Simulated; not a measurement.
# The perfect (9,0) C nanotube, part 2 of 4

What gap, if any, does the (9,0) C nanotube have, and how does it change with the functional and under strain?

DFT PBE, plane waves, PAW; relaxation of a wire's period (the session's first sound run).

So far. Step 2 (Relaxing the period): The cell's length comes to 4.270 Å with spin left out.

**3. The perfect wire**

This step: DFT PBE, plane waves, PAW; bands of a perfect wire.

At the relaxed period the bands are computed along the axis; those that cross an energy going forward count the channels that a perfect wire would open there.

Contents of input.yaml:

```yaml
crystal:
  lattice:
    - [13.846, 0.0, 0.0]
    - [0.0, 13.739, 0.0]
    - [0.0, 0.0, 4.269797141]
  atoms:
    - { symbol: C, position: [0.257645062, 0.588897586, 0.000475171] }
    - { symbol: C, position: [0.257645062, 0.411097972, 0.000475171] }
    - { symbol: C, position: [0.371040304, 0.72510665, 0.0004827] }
    - { symbol: C, position: [0.371040304, 0.274888908, 0.0004827] }
    - { symbol: C, position: [0.544784549, 0.755978178, 0.000474985] }
    - { symbol: C, position: [0.544784549, 0.24401738, 0.000474985] }
    - { symbol: C, position: [0.697568988, 0.667072423, 0.000475923] }
    - { symbol: C, position: [0.697568988, 0.332923135, 0.000475923] }
    - { symbol: C, position: [0.757911819, 0.499997779, 0.000483588] }
    - { symbol: C, position: [0.257645062, 0.588897586, 0.332858162] }
    - { symbol: C, position: [0.257645062, 0.411097972, 0.332858162] }
    - { symbol: C, position: [0.371040304, 0.72510665, 0.332850633] }
    - { symbol: C, position: [0.371040304, 0.274888908, 0.332850633] }
    - { symbol: C, position: [0.544784549, 0.755978178, 0.332858348] }
    - { symbol: C, position: [0.544784549, 0.24401738, 0.332858348] }
    - { symbol: C, position: [0.697568988, 0.667072423, 0.33285741] }
    - { symbol: C, position: [0.697568988, 0.332923135, 0.33285741] }
    - { symbol: C, position: [0.757911819, 0.499997779, 0.332849745] }
    - { symbol: C, position: [0.242086974, 0.499997779, 0.500483588] }
    - { symbol: C, position: [0.302429805, 0.667072423, 0.500475923] }
    - { symbol: C, position: [0.302429805, 0.332923135, 0.500475923] }
    - { symbol: C, position: [0.455214244, 0.755978178, 0.500474985] }
    - { symbol: C, position: [0.455214244, 0.24401738, 0.500474985] }
    - { symbol: C, position: [0.628958489, 0.72510665, 0.5004827] }
    - { symbol: C, position: [0.628958489, 0.274888908, 0.5004827] }
    - { symbol: C, position: [0.742353731, 0.588897586, 0.500475171] }
    - { symbol: C, position: [0.742353731, 0.411097972, 0.500475171] }
    - { symbol: C, position: [0.242086974, 0.499997779, 0.832849745] }
    - { symbol: C, position: [0.302429805, 0.667072423, 0.83285741] }
    - { symbol: C, position: [0.302429805, 0.332923135, 0.83285741] }
    - { symbol: C, position: [0.455214244, 0.755978178, 0.832858348] }
    - { symbol: C, position: [0.455214244, 0.24401738, 0.832858348] }
    - { symbol: C, position: [0.628958489, 0.72510665, 0.832850633] }
    - { symbol: C, position: [0.628958489, 0.274888908, 0.832850633] }
    - { symbol: C, position: [0.742353731, 0.588897586, 0.832858162] }
    - { symbol: C, position: [0.742353731, 0.411097972, 0.832858162] }
kpoints:
  mp_grid: { grid: [1, 1, 19] }
  band_path: { path: ["Γ", Z], npoints: 50 }
scf:
  occupations: { method: fermi_dirac, width: 0.05 }
hamiltonian:
  xc: pbe
output:
  dos: { e_range: [-5, 4] }
  write_potential: true
  write_density: true
  volumetric_format: npy
  elf: true
```

Launch:

```bash
$ dft run input.yaml --threads 4 --pin off --max-ram 16384MiB --backend cpu --events-out ev --progress --plain --runs-dir out
```

Numbers of over 12 decimals in the logs are rounded to 6 here.

The program printed:

```text
[...]
Crystal: 36 atoms, lattice volume = 812.244 Å³
Basis set: ecut = 420 eV, 15841 PW (Γ)
Bands: 108, of which v1, the nominal top of the filled ones, is band 72 counted from 1 (71 counted from 0)
Symmetry: 8 space group operations
[...]
k-points: 10 of 19
[...]
SCF iter   1: F=—  HF=-9028.177981 eV  |F-HF|=—  |Δ(HF+E_count)|=         —  Δρ=2.60e-3  dr2=5.79e-2  ethr=1.77e-3  ⟨swp⟩=12.7  Hψ=7445  notcnv=0  defer=130
[...]
SCF iter   7: F=-9028.199821 eV  HF=-9028.199821 eV  |F-HF|=2.41e-9  |Δ(HF+E_count)|=   2.41e-8  Δρ=5.64e-7  dr2=3.68e-9  ethr=6.71e-11  ⟨swp⟩=2.0  Hψ=2962  notcnv=0
SCF 1 converged in 7 iterations: F = -9028.199821 eV  dr2 = 3.68e-9
[...]
NSCF: frozen V_eff on 51 k-points
WARN: The output density's exchange-correlation potential varies sharply where the density is thin. Do not read a vacuum level from v_tot or v_xc, or from such a field of the output density. On a cell that repeats whose density bears no net charge and no dipole along the vacuum's axis use v_es (v_loc + v_h of the components); under efield.dipole_correction with no amplitude use v_es + v_field, which holds any externa [...]
SCF converged after 7 iterations
Free energy (F): -9028.199821 eV
[...]
Internal energy: -9028.187612 eV  (E = F + TS)
E sigma→0 (E₀):  -9028.193716 eV
Entropy (-TS):   -0.012209 eV (-0.339 meV/atom)
Fermi energy:    0.219423 eV
[...]
--- Band table (eV; the first three rows and the last of 10) ---
  k-point 0: bands = [... 68 lower, -1.1064, -1.1056, 0.1637, 0.1698, 0.2722, 0.2725, 0.5368, 0.8018, ... 32 higher]
  k-point 1: bands = [... 68 lower, -1.2466, -1.2457, -0.1963, -0.1938, 0.6244, 0.6280, 0.6650, 0.9324, ... 32 higher]
  k-point 2: bands = [... 68 lower, -1.4363, -1.4357, -0.6101, -0.6086, 0.9952, 1.0155, 1.0206, 1.2687, ... 32 higher]
  k-point 9: bands = [... 68 lower, -2.2943, -2.2919, -2.1218, -2.1197, 2.2072, 2.2126, 2.3983, 2.4044, ... 32 higher]
```

The job ended after 1.7 min (4 threads of Arm Neoverse V1, shared host; peak memory 3.5 GiB; 6.7 min of CPU time).

This step gave:

* energy at zero smearing: -9028.1937 eV
* band gap: 0.1024 eV

Electronic bands along the path, in eV, zero at the Fermi level:

```
  point  band 69  band 70  band 71  band 72  band 73  band 74  band 75  band 76
      Γ    -1.33    -1.32    -0.06    -0.05     0.05     0.05     0.32     0.58
halfway    -1.96    -1.96    -1.78    -1.78     1.68     1.69     1.83     1.84
      Z    -2.43    -2.43    -2.42    -2.42     2.08     2.08     2.08     2.08
```

Electrostatic potential energy in the ca plane at fractional y = 0.244, with atoms of C within 0.2 Å of it. With pseudopotentials it is smooth inside the atoms' cores, unlike the true potential.

Values in eV, 24 rows by 14 columns, each cell a mean:
```
  5   5   5   5   5   5   5   5   5   5   5   5   5   5
  5   5   5   5   5   5   5   5   5   5   5   5   5   5
  5   5   5   5   5   5   5   5   4   4   5   5   5   5
  4   4   4   4   4   4   4   4   4   4   4   4   4   4
  4   4   4   4   4   4   4   4   4   4   4   4   4   4
  4   4   4   4   4   4   4   4   4   4   4   4   4   4
  3   3   3   3   3   3   3   3   3   3   3   3   3   3
  1   2   2   2   1  -1  -5  -7  -4  -1  -2  -6  -6  -2
 -3   0   1   1  -2 -12 -31 -40 -25  -9 -19 -38 -37 -18
-16 -10  -4  -7 -15 -19 -22 -23 -14  -6 -11 -21 -24 -20
-54 -46 -21 -37 -53 -53 -37  -8  -2   0  -1  -5 -27 -50
-40 -29 -12 -22 -38 -39 -27 -12  -6  -3  -5 -10 -21 -36
 -8  -3  -1  -2  -6 -25 -47 -52 -42 -19 -34 -51 -50 -34
 -9  -3  -1  -2  -7 -21 -41 -46 -35 -15 -27 -44 -44 -29
-36 -22  -9 -17 -33 -33 -18  -7  -3  -1  -2  -6 -14 -29
-30 -18  -7 -13 -28 -27 -13  -2   1   2   1  -1  -8 -23
 -1   0   1   1  -1  -1   1   2   2   3   2   2   1   0
  4   4   4   4   4   4   3   3   3   4   3   3   3   4
  4   4   4   4   4   4   4   4   4   4   4   4   4   4
  4   4   4   4   4   4   4   4   4   4   4   4   4   4
  4   4   4   4   4   4   4   4   5   5   5   5   4   4
  5   5   5   5   5   5   5   5   5   5   5   5   5   5
  5   5   5   5   5   5   5   5   5   5   5   5   5   5
  5   5   5   5   5   5   5   5   5   5   5   5   5   5
```
Columns run along c (4.3 Å; values clipped at the 3rd and 97th percentile), rows up along a (13.8 Å). Atoms in or near the plane, at fractional coordinates: C at (0.00, 0.54), C at (0.33, 0.54), C at (0.50, 0.46), C at (0.83, 0.46).

ELF in the ca plane at fractional y = 0.244, with atoms of C within 0.2 Å of it. It is the smooth field of the valence electrons, not physical close to the nuclei.

Ten even steps from '_' (0.00) to '@' (0.89), each cell a mean:
```
____________________________
____________________________
____________________________
____________________________
....__......______________..
--::::::::--::..________::--
==--::::==++++==::....--++**
++::__..==######********####
++::__..==##**++##@@%%****##
##++====##@@@@##******##@@@@
::**@@%%::--****::__..++##==
++**%%##++##@@##==----**@@%%
**--..::++##++--**@@%%--==##
##--..::**%%##==**%%##==**%%
****%%##**%%@@##--::--**@@%%
**##@@%%****##++..__..==####
**++====**####++::....==####
::..____::======--::::--====
__________..::::::....::::..
____________________________
____________________________
____________________________
____________________________
____________________________
```
Columns run along c (4.3 Å), rows up along a (13.8 Å). Atoms in or near the plane, at fractional coordinates: C at (0.00, 0.54), C at (0.33, 0.54), C at (0.50, 0.46), C at (0.83, 0.46).

Valence density in the ca plane at fractional y = 0.244, with atoms of C within 0.2 Å of it. It is the smooth field of the valence electrons, not physical close to the nuclei.

Ten even steps from '0' (0.0 e/Å³) to '9' (1.9 e/Å³), each cell a mean:
```
00000000000000
00000000000000
00000000000000
00000000000000
00000000000000
00000000000000
00000000000000
10001122222222
21001356555664
53234786434578
99899983111369
86567995322489
42113799888998
42113798767898
65456763211367
54445431000134
11111110000011
00000000000000
00000000000000
00000000000000
00000000000000
00000000000000
00000000000000
00000000000000
```
Columns run along c (4.3 Å), rows up along a (13.8 Å). Atoms in or near the plane, at fractional coordinates: C at (0.00, 0.54), C at (0.33, 0.54), C at (0.50, 0.46), C at (0.83, 0.46).

The gap is 0.102 eV, with spin left out.

**4. Another level of theory, k-mesh 1×1×15**

This step: DFT LDA, plane waves, PAW; bands of a perfect wire at the PBE geometry.

The atoms stay at the PBE geometry and the functional changes. At fixed atoms LDA and the gradient-corrected functionals usually give like bands; this run checks that. Against the first PBE run of this kind, the mesh along the wire has 15 points against 19.

input.yaml, as its differences from that of step 3:

```diff
@@ -43,3 +43,3 @@
 kpoints:
-  mp_grid: { grid: [1, 1, 19] }
+  mp_grid: { grid: [1, 1, 15] }
   band_path: { path: ["Γ", Z], npoints: 50 }
@@ -48,8 +48,2 @@
 hamiltonian:
-  xc: pbe
-output:
-  dos: { e_range: [-5, 4] }
-  write_potential: true
-  write_density: true
-  volumetric_format: npy
-  elf: true
+  xc: lda
```

The program printed:

```text
[...]
Crystal: 36 atoms, lattice volume = 812.244 Å³
Basis set: ecut = 420 eV, 15841 PW (Γ)
Bands: 108, of which v1, the nominal top of the filled ones, is band 72 counted from 1 (71 counted from 0)
Symmetry: 8 space group operations
[...]
k-points: 8 of 15
[...]
SCF iter   1: F=—  HF=-8740.615824 eV  |F-HF|=—  |Δ(HF+E_count)|=         —  Δρ=3.71e-3  dr2=5.63e-2  ethr=1.77e-3  ⟨swp⟩=12.6  Hψ=6058  notcnv=0  defer=102
[...]
SCF iter   7: F=-8740.634099 eV  HF=-8740.634099 eV  |F-HF|=6.66e-9  |Δ(HF+E_count)|=   2.09e-7  Δρ=8.13e-7  dr2=1.05e-8  ethr=6.94e-11  ⟨swp⟩=23.9  Hψ=5903  notcnv=0
SCF 1 converged in 7 iterations: F = -8740.634099 eV  dr2 = 1.05e-8
[...]
SCF converged after 7 iterations
Free energy (F): -8740.634099 eV
[...]
Internal energy: -8740.618960 eV  (E = F + TS)
E sigma→0 (E₀):  -8740.626530 eV
Entropy (-TS):   -0.015139 eV (-0.421 meV/atom)
Fermi energy:    -0.056977 eV
[...]
--- Band table (eV; the first three rows and the last of 8) ---
  k-point 0: bands = [... 68 lower, -1.3758, -1.3750, -0.1145, -0.1088, -0.0022, -0.0019, 0.2491, 0.5069, ... 32 higher]
  k-point 1: bands = [... 68 lower, -1.5946, -1.5937, -0.5805, -0.5784, 0.4500, 0.4525, 0.4536, 0.7135, ... 32 higher]
  k-point 2: bands = [... 68 lower, -1.7233, -1.7227, -1.1056, -1.1045, 0.9367, 0.9411, 0.9420, 1.2106, ... 32 higher]
  k-point 7: bands = [... 68 lower, -2.5879, -2.5857, -2.3678, -2.3659, 1.8676, 1.8725, 2.1099, 2.1155, ... 32 higher]
```

Wall time 87 s (4 threads); peak memory 3.2 GiB; 5.7 min of CPU time.

Numbers from this step:

| Property | Result |
| --- | --- |
| energy at zero smearing | -8740.6265 eV |
| band gap | 0.1066 eV |

Electronic bands along the path, in eV, zero at the Fermi level:

| point | band 69 | band 70 | band 71 | band 72 | band 73 | band 74 | band 75 | band 76 |
| --- | --- | --- | --- | --- | --- | --- | --- | --- |
| Γ | -1.32 | -1.32 | -0.06 | -0.05 | 0.05 | 0.06 | 0.31 | 0.56 |
| halfway | -1.96 | -1.96 | -1.78 | -1.78 | 1.66 | 1.66 | 1.81 | 1.82 |
| Z | -2.42 | -2.42 | -2.42 | -2.42 | 2.04 | 2.04 | 2.04 | 2.04 |

The gap is 0.107 eV, against 0.102 eV under PBE at the relaxed period.

**5. Levels at the same atoms, k-mesh 1×1×15**

This step: DFT PBEsol, plane waves, PAW; bands of a perfect wire at the PBE geometry.

The atoms stay at the PBE geometry and the functional changes. At fixed atoms LDA and the gradient-corrected functionals usually give like bands; this run checks that. Against the first PBE run of this kind, the mesh along the wire has 15 points against 19.

input.yaml, as its differences from that of step 4:

```diff
@@ -48,2 +48,2 @@
 hamiltonian:
-  xc: lda
+  xc: pbesol
```

The program printed:

```text
[...]
Crystal: 36 atoms, lattice volume = 812.244 Å³
Basis set: ecut = 420 eV, 15841 PW (Γ)
Bands: 108, of which v1, the nominal top of the filled ones, is band 72 counted from 1 (71 counted from 0)
Symmetry: 8 space group operations
[...]
k-points: 8 of 15
[...]
--- Band table (eV; the first three rows and the last of 8) ---
  k-point 0: bands = [... 68 lower, -1.1730, -1.1722, 0.1025, 0.1082, 0.2077, 0.2080, 0.4522, 0.7209, ... 32 higher]
  k-point 1: bands = [... 68 lower, -1.3915, -1.3906, -0.3700, -0.3680, 0.6551, 0.6671, 0.6708, 0.9274, ... 32 higher]
  k-point 2: bands = [... 68 lower, -1.5148, -1.5142, -0.8981, -0.8969, 1.1427, 1.1585, 1.1640, 1.4247, ... 32 higher]
  k-point 7: bands = [... 68 lower, -2.3852, -2.3829, -2.1651, -2.1632, 2.1056, 2.1104, 2.3489, 2.3545, ... 32 higher]
[key lines of the parts left out:]
SCF converged after 6 iterations
Free energy (F): -8875.037941 eV
Fermi energy:    0.156445 eV
```

Wall time 87 s (4 threads); peak memory 3.2 GiB; 5.7 min of CPU time.

The gap is 0.0994 eV, against 0.102 eV under PBE at the relaxed period.

**6. Levels at the same atoms, cutoff 500 eV, k-mesh 1×1×15**

This step: DFT r2SCAN, plane waves, PAW; bands of a perfect wire at the PBE geometry.

The atoms stay at the PBE geometry and the functional changes. r2SCAN also reads the kinetic-energy density; it often gives larger moments and wider gaps than PBE, at a higher cost. Against the first PBE run of this kind, the cutoff is 500 eV against 420 and the mesh along the wire has 15 points against 19.

input.yaml, as its differences from that of step 5:

```diff
@@ -48,2 +48,2 @@
 hamiltonian:
-  xc: pbesol
+  xc: r2scan
```

The program printed:

```text
[...]
Crystal: 36 atoms, lattice volume = 812.244 Å³
Basis set: ecut = 500 eV, 20651 PW (Γ), exchange–correlation on 432×432×128 points (64 copies of the dense FFT grid, shifted against one another)
Bands: 108, of which v1, the nominal top of the filled ones, is band 72 counted from 1 (71 counted from 0)
Symmetry: 8 space group operations
[...]
k-points: 8 of 15
[...]
--- Band table (eV; the first three rows and the last of 8) ---
  k-point 0: bands = [... 68 lower, -1.2213, -1.2206, 0.1363, 0.1419, 0.2488, 0.2493, 0.5463, 0.8297, ... 32 higher]
  k-point 1: bands = [... 68 lower, -1.4502, -1.4495, -0.3666, -0.3647, 0.7394, 0.7430, 0.7577, 1.0457, ... 32 higher]
  k-point 2: bands = [... 68 lower, -1.5843, -1.5839, -0.9274, -0.9263, 1.2656, 1.2682, 1.2710, 1.5689, ... 32 higher]
  k-point 7: bands = [... 68 lower, -2.5097, -2.5076, -2.2790, -2.2773, 2.3029, 2.3078, 2.5604, 2.5661, ... 32 higher]
[key lines of the parts left out:]
SCF converged after 8 iterations
Free energy (F): -9053.363468 eV
Fermi energy:    0.193996 eV
```

It took 2.7 min on 4 threads; peak memory 5 GiB; 11 min of CPU time.

The electronic bands at the labelled points (eV, zero at the Fermi level):

```
  point  band 69  band 70  band 71  band 72  band 73  band 74  band 75  band 76
      Γ    -1.42    -1.41    -0.06    -0.05     0.05     0.06     0.35     0.64
halfway    -2.09    -2.09    -1.90    -1.90     1.80     1.81     1.96     1.97
      Z    -2.59    -2.59    -2.59    -2.59     2.23     2.23     2.23     2.23
```

The gap is 0.107 eV, against 0.102 eV under PBE at the relaxed period.

**7. Comparing the runs**

Times are for 4 threads of Arm Neoverse V1, shared host. Results by setting:

| no. | level | band gap (eV) | time | memory (GiB) |
| --- | --- | --- | --- | --- |
| 1 | LDA | 0.1066 | 87 s | 3.2 |
| 2 | PBEsol | 0.09942 | 87 s | 3.2 |
| 3 | r2SCAN | 0.1069 | 2.7 min | 5.0 |

(Part 2 of 4 ends here.)

[Logs are printed without paths, hosts, clocks, repeated set-up lines and the standing remarks that a program may print on its own settings, such as how far it seeks lower states.]

[Hosts, paths, dates, database ids (printed as entryN), source tags and the programs' standing remarks are cut or masked in the printed files.]
